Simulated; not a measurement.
The guess for Nb₃WC₄ was made by a generator: species swapped into a database cell of CaCd3O4 (Cmmm, No. 65), with W on the Ca sites, Nb on the Cd sites and C on the O sites. The dimensions are guesses.

```yaml
crystal:
  lattice:
    - [3.20818, -4.55572, 0.00000]
    - [3.20818, 4.55572, 0.00000]
    - [0.00000, 0.00000, 3.24362]
  atoms:
    - { symbol: Nb, position: [0.00000, 0.50000, 0.50000] }
    - { symbol: Nb, position: [0.50000, 0.00000, 0.50000] }
    - { symbol: Nb, position: [0.00000, 0.00000, 0.00000] }
    - { symbol: W, position: [0.50000, 0.50000, 0.00000] }
    - { symbol: C, position: [0.24944, 0.75056, 0.00000] }
    - { symbol: C, position: [0.74853, 0.74853, 0.50000] }
    - { symbol: C, position: [0.25147, 0.25147, 0.50000] }
    - { symbol: C, position: [0.75056, 0.24944, 0.00000] }
```

These are results of DFT PBE, scalar-relativistic, plane waves, PAW, not measurements. Cutoff 420 eV, Gaussian smearing, Γ-centred meshes. Cell and atoms relax first on a coarse mesh, the cell is then made exact in the group found at 0.06 to 0.08 Å, and last on a converged mesh; the steps can't lower the symmetry of their start. No spin polarisation.

A guess keeps its type if space group and coordination stay and the shape of the cell changes little (axis ratios within about 15 %, angles within 6°); the volume may change.

Question: Does this structure survive the relaxation?

Answer: It keeps its type. The symmetry stays Cmmm (No. 65). The volume per atom shrinks by 6.8 %, from 11.9 to 11.1 Å³. The shortest distance goes from 2.27 Å (Nb–C) to 2.20 Å (W–C). Counting neighbours within 15 % of an atom's shortest distance, the start has C 6, Nb 6, W 6 and the end C 6, Nb 6, W 6.

Formation energies are uncorrected and refer to the elements' standard structures at the same level.

Question: At what energy does it end?

Answer: −0.35 eV/atom.

The last run used a 6×6×10 mesh (in the run's order of axes) for its 8-atom cell and Gaussian smearing of 0.10 eV. These runs have no spin–orbit coupling, which can matter for W. The reference form of C is held partly by dispersion forces, which this level lacks. A later test with randomly moved atoms came back to the same energy, though modes that don't fit the test's cell weren't probed. Another cell of the same search, in P6_3/mmc, lies 15 meV/atom lower, so this cell isn't the stable form at this level.

Wall-clock times, where recorded: PBE single point (8 atoms), 25 s; PBE cell relaxation (3 runs, 8 to 16 atoms), 16 s to 2.2 min each. They ran on one thread of Arm Neoverse V2. Launch command: `dft run input.yaml --threads 1 --pin off --max-ram 2560MiB --backend cpu --events-out ev --progress --plain --runs-dir out`. The times give a sense of scale, and aren't a controlled comparison. The hosts were shared, and the program was a development build.
